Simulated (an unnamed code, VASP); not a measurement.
## Cross-check of SiO2 (SiO2 (110), 2 units) between VASP and the unnamed code

One calculation is typed for both programs; each brings its own data sets. How far apart do they land? The cell is taken from a series of runs on this material, whose earlier steps may have relaxed, scaled, displaced or heated it; both programs get it as it stands.

Method: plane waves, with VASP 6.6.1 beside it; PBE, in the unnamed code.

### Step 1. The starting structure

The cell holds 12 atoms: 8 O and 4 Si. Its edges and angles: a = 2.670 Å, b = 5.911 Å, c = 23.249 Å, α = 90.0°, β = 90.0°, γ = 90.0°. It derives from SiO2 (rutile SiO2). Vacuum lies along c.

### Step 2. VASP: single point, PBE, pair 1

A single point takes one fixed geometry, so differences don't come from the geometry; what else differs is listed under the comparison.

Lines of VASP's logs that name or quote its potential files are left out.

File INCAR:

```
SYSTEM = SiO2
PREC = Accurate
ENCUT = 520
EDIFF = 1E-06
NELM = 120
ISMEAR = 0
SIGMA = 0.01
LREAL = .FALSE.
ALGO = Normal
GGA = PE
NBANDS = 44
LORBIT = 11
LWAVE = .FALSE.
LCHARG = .FALSE.
ISIF = 2
LDIPOL = .TRUE.
IDIPOL = 3
DIPOL = 0.5 0.5 0.5
LVHAR = .TRUE.
LASPH = .TRUE.
GGA_COMPAT = .FALSE.
EFERMI = MIDGAP
NELMDL = -8
KPAR = 4
```

File POSCAR:

```
SiO2
1.0
    2.6700000000      0.0000000000      0.0000000000
    0.0000000000      5.9114126900      0.0000000000
    0.0000000000      0.0000000000     23.2493344694
O Si
8 4
Direct
    0.0000000000      0.5000000000      0.3802357178
    0.5000000000      0.8136418608      0.4309760792
    0.5000000000      0.1863581392      0.4309760792
    0.0000000000      0.5000000000      0.4815671051
    0.0000000000      0.0000000000      0.5184328967
    0.5000000000      0.3136418608      0.5690239226
    0.5000000000      0.6863581392      0.5690239226
    0.0000000000      0.0000000000      0.6197642841
    0.0000000000      0.0000000000      0.4464362380
    0.5000000000      0.5000000000      0.4228652132
    0.0000000000      0.5000000000      0.5535637638
    0.5000000000      0.0000000000      0.5771347886
```

File KPOINTS:

```
Automatic mesh
0
Gamma
10 6 1
0 0 0
```

The projector-augmented-wave data sets are O and Si (PBE family, release 64).

Command:

```bash
$ mpirun -np 4 vasp_std
```

Numbers of over 12 decimals in the logs are rounded to 6 here.

The log of the run:

```text
[banner, memory and clock lines left out]
running    4 mpi-ranks, on    1 nodes
 distrk:  each k-point on    1 cores,    4 groups
 distr:  one band on    1 cores,    1 groups

 POSCAR found type information on POSCAR O Si
 POSCAR found :  2 types and      12 ions
 LDA part: xc-table for (Slater+PW92), standard interpolation
 POSCAR, INCAR and KPOINTS ok, starting setup
 FFT: planning ... GRIDC
 FFT: planning ... GRID_SOFT
 FFT: planning ... GRID
 WAVECAR not read
 entering main loop
       N       E                     dE             d eps       ncg     rms          rms(c)
DAV:   1     0.627594753043E+03    0.62759E+03   -0.28147E+04  2184   0.120E+03
DAV:   2    -0.128162468710E+02   -0.64041E+03   -0.61084E+03  3040   0.305E+02
DAV:   3    -0.998284629969E+02   -0.87012E+02   -0.86487E+02  2664   0.123E+02
DAV:   4    -0.101779403256E+03   -0.19509E+01   -0.19447E+01  2616   0.212E+01
DAV:   5    -0.101823703081E+03   -0.44300E-01   -0.44234E-01  2672   0.301E+00
DAV:   6    -0.101825085540E+03   -0.13825E-02   -0.13814E-02  2636   0.550E-01
DAV:   7    -0.101825138328E+03   -0.52788E-04   -0.52778E-04  2680   0.978E-02
DAV:   8    -0.101825140576E+03   -0.22478E-05   -0.22475E-05  2632   0.201E-02    0.248E+01
DAV:   9    -0.911038258853E+02    0.10721E+02   -0.40247E+01  2452   0.302E+01    0.111E+01
DAV:  10    -0.911121530978E+02   -0.83272E-02   -0.19756E+00  2656   0.674E+00    0.439E+00
DAV:  11    -0.910767868124E+02    0.35366E-01   -0.15808E-01  2624   0.201E+00    0.194E+00
DAV:  12    -0.910693746150E+02    0.74122E-02   -0.36668E-02  2712   0.151E+00    0.308E-01
DAV:  13    -0.910716050461E+02   -0.22304E-02   -0.12908E-02  2660   0.607E-01    0.237E-01
DAV:  14    -0.910721637663E+02   -0.55872E-03   -0.11059E-03  2464   0.195E-01    0.105E-01
[...]
DAV:  19    -0.910736180644E+02   -0.10860E-03   -0.12706E-05  2396   0.126E-02    0.280E-03
DAV:  20    -0.910736773040E+02   -0.59240E-04   -0.19289E-06  2056   0.490E-03    0.152E-03
DAV:  21    -0.910737239197E+02   -0.46616E-04   -0.16638E-06  1976   0.412E-03    0.120E-03
DAV:  22    -0.910737430694E+02   -0.19150E-04   -0.83529E-07  1800   0.292E-03    0.500E-04
DAV:  23    -0.910737511553E+02   -0.80859E-05   -0.36433E-07  1692   0.161E-03    0.303E-04
DAV:  24    -0.910737533405E+02   -0.21852E-05   -0.90568E-08  1732   0.967E-04    0.185E-04
DAV:  25    -0.910737546116E+02   -0.12711E-05   -0.82616E-08  1612   0.815E-04    0.959E-05
DAV:  26    -0.910737551317E+02   -0.52005E-06   -0.18835E-08  1696   0.443E-04
   1 F= -.91073755E+02 E0= -.91073755E+02  d E =0.000000E+00
```

Parts of OUTCAR (step 2):

```text
ion  position               nearest neighbor table
   1  0.000  0.500  0.380-  10 1.66  10 1.66
   2  0.500  0.814  0.431-   9 1.77   9 1.77  10 1.86
   3  0.500  0.186  0.431-   9 1.77   9 1.77  10 1.86
   4  0.000  0.500  0.482-  11 1.67  10 1.91  10 1.91
   5  0.000  0.000  0.518-   9 1.67  12 1.91  12 1.91
   6  0.500  0.314  0.569-  11 1.77  11 1.77  12 1.86
   7  0.500  0.686  0.569-  11 1.77  11 1.77  12 1.86
   8  0.000  0.000  0.620-  12 1.66  12 1.66
   9  0.000  0.000  0.446-   5 1.67   3 1.77   2 1.77   2 1.77   3 1.77
  10  0.500  0.500  0.423-   1 1.66   1 1.66   3 1.86   2 1.86   4 1.91   4 1.91
  11  0.000  0.500  0.554-   4 1.67   6 1.77   7 1.77   6 1.77   7 1.77
  12  0.500  0.000  0.577-   8 1.66   8 1.66   6 1.86   7 1.86   5 1.91   5 1.91

  LATTYP: Found a simple orthorhombic cell.
 ALAT       =     2.6700000000
 B/A-ratio  =     2.2140122434
 C/A-ratio  =     8.7076159061

 Subroutine GETGRP returns: Found  8 space group operations
 (whereof  4 operations were pure point group operations)

The static configuration has the point symmetry C_2v.
 The point group associated with its full space group is D_2h.

 Found     24 irreducible k-points:

   k-points           NKPTS =     24   k-points in BZ     NKDIM =     24   number of bands    NBANDS=     44

   dimension x,y,z NGX =    20 NGY =   48 NGZ =  180
   dimension x,y,z NGXF=    40 NGYF=   96 NGZF=  360

   ENCUT  =  520.0 eV  38.22 Ry    6.18 a.u.   4.96 10.99 43.23*2*pi/ulx,y,z

   NELECT =      64.0000    total number of electrons

 k-points in reciprocal lattice and weights: Automatic mesh
   0.00000000  0.00000000  0.00000000       0.017
   0.10000000  0.00000000  0.00000000       0.033
   0.20000000  0.00000000  0.00000000       0.033
   0.30000000  0.00000000  0.00000000       0.033
   0.40000000  0.00000000  0.00000000       0.033
   0.50000000  0.00000000  0.00000000       0.017
   0.00000000  0.16666667  0.00000000       0.033
   0.10000000  0.16666667  0.00000000       0.067
   0.20000000  0.16666667  0.00000000       0.067
[...]
0.40000000  0.50000000  0.00000000       0.033
   0.50000000  0.50000000  0.00000000       0.017

 dipolmoment           0.000000      0.000000     -0.000000 electrons x Angstroem

 average (electrostatic) potential at core
       1 -76.9070       2 -79.1930       3 -79.1930       4 -78.6808       5 -78.6808
       6 -79.1930       7 -79.1930       8 -76.9070       9 -93.6388      10 -92.5941
      11 -93.6388      12 -92.5941

 E-fermi :  -1.8817

 k-point     1 :       0.0000    0.0000    0.0000
  band No.  band energies     occupation
    ...
     28      -5.3213      2.00000
     29      -5.3124      2.00000
     30      -5.0807      2.00000
     31      -4.2364      2.00000
     32      -4.0132      2.00000
     33       0.2498      0.00000
     34       1.0019      0.00000
     35       2.7192      0.00000
     36       3.0381      0.00000
     37       3.7451      0.00000
    ...

 k-point     2 :       0.1000    0.0000    0.0000
  band No.  band energies     occupation
    ...
     28      -5.3097      2.00000
     29      -5.2250      2.00000
     30      -4.9710      2.00000
     31      -4.2173      2.00000
     32      -4.0431      2.00000
     33       0.7822      0.00000
     34       1.3525      0.00000
     35       3.1981      0.00000
     36       3.3729      0.00000
     37       3.9290      0.00000
    ...

 k-point     3 :       0.2000    0.0000    0.0000
  band No.  band energies     occupation
    ...
     28      -5.3132      2.00000
     29      -5.1268      2.00000
     30      -4.9173      2.00000
     31      -4.2370      2.00000
     32      -4.1398      2.00000
     33       1.7806      0.00000
     34       1.9144      0.00000
     35       3.8997      0.00000
     36       3.9370      0.00000
     37       4.4340      0.00000
    ...

  Total       -5.3854253      5.0544889      0.1245980      0.0000000      0.0000000      0.0000000
  in kB      -23.5135132     22.0685988      0.5440122      0.0000000      0.0000000      0.0000000
  external PRESSURE =      -0.3003007 kB  Pullay stress =       0.0000000 kB

  energy-cutoff  :      520.00
  volume of cell :      366.96
      direct lattice vectors                 reciprocal lattice vectors
     2.670000000  0.000000000  0.000000000     0.374531835  0.000000000  0.000000000
     0.000000000  5.911412690  0.000000000     0.000000000  0.169164302  0.000000000
     0.000000000  0.000000000 23.249334469     0.000000000  0.000000000  0.043011984

 POSITION                                       TOTAL-FORCE (eV/Angst)
 -----------------------------------------------------------------------------------
      0.00000      2.95571      8.84023         0.000000      0.000000     -0.044475
      1.33500      4.80977     10.01991         0.000000     -0.014122      0.003937
      1.33500      1.10164     10.01991         0.000000      0.014122      0.003937
      0.00000      2.95571     11.19611         0.000000      0.000000     -0.035332
      0.00000      0.00000     12.05322         0.000000      0.000000      0.035332
      1.33500      1.85407     13.22943         0.000000     -0.014122     -0.003937
      1.33500      4.05735     13.22943         0.000000      0.014122     -0.003937
      0.00000      0.00000     14.40911         0.000000      0.000000      0.044475
      0.00000      0.00000     10.37935         0.000000      0.000000     -0.047086
      1.33500      2.95571      9.83133         0.000000      0.000000      0.009734
      0.00000      2.95571     12.86999         0.000000      0.000000      0.047086
      1.33500      0.00000     13.41800         0.000000      0.000000     -0.009734
 -----------------------------------------------------------------------------------
    total drift:                                0.000000      0.000000     -0.000004

  FREE ENERGIE OF THE ION-ELECTRON SYSTEM (eV)
  ---------------------------------------------------
  free  energy   TOTEN  =       -91.0737551317 eV

  energy  without entropy=      -91.0737551317  energy(sigma->0) =      -91.07375513

 vacuum level on the upper side and lower side of the slab         4.148         4.148

 total charge
# of ion       s       p       d       tot
------------------------------------------
    1        1.564   3.631   0.000   5.195
    2        1.555   3.628   0.000   5.183
    3        1.555   3.628   0.000   5.183
    4        1.552   3.644   0.000   5.196
    5        1.552   3.644   0.000   5.196
    6        1.555   3.628   0.000   5.183
    7        1.555   3.628   0.000   5.183
    8        1.564   3.631   0.000   5.195
    9        0.615   0.876   0.000   1.491
   10        0.605   0.857   0.000   1.461
   11        0.615   0.876   0.000   1.491
   12        0.605   0.857   0.000   1.461
--------------------------------------------------
tot         14.894  32.529   0.000  47.423

[... 3 further parts left out ...]
```

### Step 3. The unnamed code: single point, PBE, pair 1

The unnamed code runs on its default PAW (the set named soft_2) files.

The same cell, functional and mesh now go to the unnamed code, which takes its cutoff from its data sets.

File input.yaml:

```yaml
crystal:
  lattice:
    - [2.67, 0.0, 0.0]
    - [0.0, 5.91141269, 0.0]
    - [0.0, 0.0, 23.2493344694]
  atoms:
    - { symbol: O, position: [0.0, 0.5, 0.3802357174] }
    - { symbol: Si, position: [0.0, 0.0, 0.446436238] }
    - { symbol: Si, position: [0.5, 0.5, 0.4228652132] }
    - { symbol: O, position: [0.5, 0.8136418616, 0.4309760776] }
    - { symbol: O, position: [0.5, 0.1863581384, 0.4309760776] }
    - { symbol: O, position: [0.0, 0.5, 0.4815671033] }
    - { symbol: O, position: [0.0, 0.0, 0.5184328949] }
    - { symbol: Si, position: [0.0, 0.5, 0.5535637638] }
    - { symbol: Si, position: [0.5, 0.0, 0.5771347886] }
    - { symbol: O, position: [0.5, 0.31364186, 0.569023921] }
    - { symbol: O, position: [0.5, 0.68635814, 0.569023921] }
    - { symbol: O, position: [0.0, 0.0, 0.6197642837] }
kpoints:
  mp_grid: { grid: [10, 6, 1] }
hamiltonian:
  xc: pbe
scf:
  occupations: { method: fixed }
  convergence: { dr2_threshold: 1.0e-09 }
efield:
  axis: 3
  dipole_correction: true
  ramp_position: 0.97
  ramp_width: 0.06
output:
  eigenvalues: true
  write_potential: true
  write_density: true
  volumetric_format: npy
```

Command:

```bash
$ dft run input.yaml --threads 4 --pin off --max-ram 16384MiB --backend cpu --events-out ev --progress --plain --runs-dir out
```

The log of the run:

```text
Engine: dft, aarch64-unknown-linux-gnu
Pseudopotentials: kind: paw
Pseudopotential: O, paw, valence charge 6, recommended cutoff 420 eV (normal), O.paw
Pseudopotential: Si, paw, valence charge 4, recommended cutoff 420 eV (normal), Si.paw
Functional definition: PBE
  parameter kappa = 0.804
  parameter beta = 0.066725
  exchange = pbe_x(kappa = kappa, mu = beta*pi^2/3)
  correlation = pbe_c(beta = beta)
Crystal: 12 atoms, lattice volume = 366.955 Å³
Basis set: ecut = 420 eV, 7207 PW (Γ)
Bands: 44, of which v1, the nominal top of the filled ones, is band 32 counted from 1 (31 counted from 0)
Symmetry: 4 space group operations
k-points: 24 of 60
Non-local potential: O, projectors of the file, l = 0: 2, l = 1: 2, l = 2: 1
Non-local potential: Si, projectors of the file, l = 0: 2, l = 1: 2, l = 2: 2
PAW form: soft (Blöchl's): semilocal exchange-correlation on the pseudo side does not see the compensation charge
PAW one-centre angular grid: O, 110 points (default); XC on 64 Gauss nodes
PAW one-centre angular grid: Si, 110 points (default); XC on 64 Gauss nodes
Initial density: superposition of atomic densities (neutral atoms: chi_scale 0, normalization atom), corrected by the library's trained network
Initial wavefunctions: pseudopotential atomic-orbital guess
Functional: x = pbe(κ = 0.804, μ = 0.219515), c = pbe(β = 0.066725)
SCF iter   1: F=—  HF=-7092.545936 eV  |F-HF|=—  |Δ(HF+E_count)|=         —  Δρ=2.79e-3  dr2=7.63e-2  ethr=1.77e-3  p=0.000 e·Å  D=4.41e-8 V/Å  ΔV_dip=-0.00 eV  dr2_dipole=2.44e-9  V_vac-E_F(+/−)=7.74/7.74 eV  ⟨swp⟩=6.0  Hψ=5158  notcnv=0  defer=240
efield: sawtooth ramp at fractional position 0.9700 (set: `efield.ramp_position`, or a place that a band, a saddle search or an elastic batch's reference lends), width 0.0600; the density the first Hamiltonian is built on has a dipole p = 0.000 e·Å; the dipole correction subtracts the counter field D = 4.41e-8 V/Å, which shifts the + side's vacuum level by -0.00 eV against the − side's; the planar-averaged density in the ramp window peaks in size at 9.9e-7 e/Å³
preconditioner: auto → Resta (q_TF=auto, 2.039 Å⁻¹)  ε∞=1.9  [insulator: Δε(μ)=4.314 eV  Ē_g=16.481 eV  n_scr=40 (ndim 8)  ℏωp=15.5 eV  f_vac=0.682  ε∞_Penn≈1.9  vacuum switching on, ρ_ref=2.0e-2 e/Å³]
SCF iter   2: F=—  HF=-7092.526946 eV  |F-HF|=—  |Δ(HF+E_count)|=   1.90e-2  Δρ=1.76e-3  dr2=7.86e-3  ethr=1.19e-4  p=0.000 e·Å  D=1.43e-5 V/Å  ΔV_dip=-0.00 eV  dr2_dipole=2.18e-9  V_vac-E_F(+/−)=7.97/7.97 eV  ⟨swp⟩=3.7  Hψ=2298  notcnv=0  defer=240
density mixer auto → msr1: gapped (density of states about μ 0.00 of a free-electron gas's, 40 screened modes)
SCF iter   3: F=—  HF=-7092.526581 eV  |F-HF|=—  |Δ(HF+E_count)|=   3.65e-4  Δρ=6.26e-4  dr2=1.42e-3  ethr=1.23e-5  p=0.000 e·Å  D=1.79e-6 V/Å  ΔV_dip=-0.00 eV  dr2_dipole=3.50e-12  V_vac-E_F(+/−)=8.06/8.06 eV  ⟨swp⟩=2.8  Hψ=1689  notcnv=0  defer=240
SCF iter   4: F=—  HF=-7092.527167 eV  |F-HF|=—  |Δ(HF+E_count)|=   5.85e-4  Δρ=2.31e-4  dr2=1.20e-4  ethr=2.22e-6  p=-0.000 e·Å  D=-6.91e-7 V/Å  ΔV_dip=0.00 eV  dr2_dipole=1.36e-12  V_vac-E_F(+/−)=8.12/8.12 eV  ⟨swp⟩=3.8  Hψ=1972  notcnv=0  defer=240
SCF iter   5: F=—  HF=-7092.527381 eV  |F-HF|=—  |Δ(HF+E_count)|=   2.15e-4  Δρ=4.13e-5  dr2=3.90e-6  ethr=1.88e-7  p=0.000 e·Å  D=7.51e-7 V/Å  ΔV_dip=-0.00 eV  dr2_dipole=1.78e-13  V_vac-E_F(+/−)=8.14/8.14 eV  ⟨swp⟩=2.7  Hψ=1771  notcnv=0  defer=240
SCF iter   6: F=—  HF=-7092.527321 eV  |F-HF|=—  |Δ(HF+E_count)|=   6.04e-5  Δρ=1.40e-5  dr2=4.25e-7  ethr=6.09e-9  p=0.000 e·Å  D=9.83e-7 V/Å  ΔV_dip=-0.00 eV  dr2_dipole=2.06e-11  V_vac-E_F(+/−)=8.14/8.14 eV  ⟨swp⟩=2.9  Hψ=2269  notcnv=0  defer=240
SCF iter   7: F=—  HF=-7092.527322 eV  |F-HF|=—  |Δ(HF+E_count)|=   6.03e-7  Δρ=2.57e-6  dr2=2.18e-8  ethr=6.63e-10  p=-0.000 e·Å  D=-9.64e-7 V/Å  ΔV_dip=0.00 eV  dr2_dipole=1.52e-11  V_vac-E_F(+/−)=8.14/8.14 eV  ⟨swp⟩=2.3  Hψ=1715  notcnv=0  defer=240
SCF iter   8: F=—  HF=-7092.527322 eV  |F-HF|=—  |Δ(HF+E_count)|=   1.89e-8  Δρ=8.94e-7  dr2=1.40e-9  ethr=3.41e-11  p=0.000 e·Å  D=2.13e-7 V/Å  ΔV_dip=-0.00 eV  dr2_dipole=7.03e-13  V_vac-E_F(+/−)=8.14/8.14 eV  ⟨swp⟩=2.7  Hψ=1978  notcnv=0  defer=240
SCF iter   9: F=-7092.527322 eV  HF=-7092.527322 eV  |F-HF|=2.46e-10  |Δ(HF+E_count)|=   2.98e-9  Δρ=3.29e-7  dr2=2.99e-10  ethr=1.56e-12  p=-0.000 e·Å  D=-2.98e-7 V/Å  ΔV_dip=0.00 eV  dr2_dipole=3.16e-12  V_vac-E_F(+/−)=8.14/8.14 eV  ⟨swp⟩=20.2  Hψ=6483  notcnv=0
SCF 1 converged in 9 iterations: F = -7092.527322 eV  dr2 = 2.99e-10
  greatest PAW one-centre occupation: 0.867 electrons in one spin orbital (limit 2), on the O atom at site 0 (counted from 0), in its partial waves of l = 0
WARN: The output density's exchange-correlation potential varies sharply where the density is thin. Do not read a vacuum level from v_tot or v_xc, or from such a field of the output density. On a cell that repeats whose density bears no net charge and no dipole along the vacuum's axis use v_es (v_loc + v_h of the components); under efield.dipole_correction with no amplitude use v_es + v_field, which holds any externa [...]
SCF converged after 9 iterations
Free energy (F): -7092.527322 eV
Harris-Foulkes:  -7092.527322 eV  (|F-HF|=2.46e-10)
Internal energy: -7092.527322 eV  (E = F + TS)
E sigma→0 (E₀):  -7092.527322 eV
Fermi energy:    -3.407052 eV
Dipole field:    D = 0.000001 V/Å  (p = 0.000003 e·Å, saw-weighted, corrected)
Work function:   Φ+ = 8.1432 eV   Φ− = 8.1432 eV
Levels:          The Fermi level and band energies are counted from a zero that moves with the ramp; work functions are not
--- Per-component energies (eV) ---
  E_band       = -714.631141
  E_kinetic    = 1611.850903
  E_local      = -51792.576967  (includes V_loc(G=0)·N_el)
  E_nonlocal   = 473.454388
  E_hartree    = 25124.127436
  E_xc         = -819.945958
  E_vxc        = -953.362801  (∫ρ·V_xc dr)
  E_paw        = -3320.978995  (= ΣΔE_a)
  E_vpaw       = -302.271877  (= ΣTr[D̂ρ^β])
  E_aug_tail   = 0.020316  (compensation charges beyond the density's cutoff)
  E_efield     = 0.000000  (sawtooth field / dipole correction)
  E_vefield    = 0.000000  (∫n·V_field dr)
  E_ewald      = 21631.521555
  E_smearing   = -0.000000  (= −TS)
  E_closure    = 0.000000  (closes the sum)
  Σ components = -7092.527322   (vs F -7092.527322, Δ=0.00e0)
--- Band table (eV; the first three rows and the last of 24) ---
  k-point 0: bands = [... 28 lower, -4.6973, -4.4629, -3.6344, -3.4071, 0.8805, 1.6311, 3.3577, 3.6757, ... 8 higher]
  k-point 1: bands = [... 28 lower, -4.7351, -4.4967, -3.7630, -3.5199, 1.0503, 1.6567, 3.4992, 3.7808, ... 8 higher]
  k-point 2: bands = [... 28 lower, -4.8118, -4.6056, -3.9662, -3.7865, 1.3976, 1.6978, 3.8180, 3.9829, ... 8 higher]
  k-point 23: bands = [... 28 lower, -4.4264, -4.4264, -3.9908, -3.9908, 2.7395, 2.7395, 4.2482, 4.2482, ... 8 higher]
```

It took 11 s on 4 threads of Arm Neoverse V2, shared host; peak memory 0.88 GiB.

In the SCF lines HF is the Harris–Foulkes energy and dr2 the Hartree energy of the density residual, in eV; the loop may stop once dr2 is under the threshold and the program's other checks hold. Hψ counts applications of the Hamiltonian.

### Step 4. Comparison

Known differences besides the potentials themselves: fixed occupations in the unnamed code, narrow Gaussian smearing in VASP; the cutoff is 420 eV in the unnamed code and 520 eV in VASP. Total energies have different zeros and are not compared.

Both answers:

```csv
quantity,unnamed code,VASP,difference
gap on the k mesh (eV),4.288,4.263,+0.025
```

A gap on the mesh is an upper bound, since the band edges may lie between its points. Where the cell holds vacuum, a pressure given here is an average over it and none of the material.

(Part 1 of 2 ends here.)

[Lines on the potential files, build, host, timing and source positions are cut from VASP's logs without a mark.]

[Logs are printed without paths, hosts, clocks, repeated set-up lines and the standing remarks that a program may print on its own settings, such as how far it seeks lower states.]

[Hosts, paths, dates, database ids (printed as entryN), source tags and the programs' standing remarks are cut or masked in the printed files.]

[VASP runs that did not converge can be left out without a line of their own.]
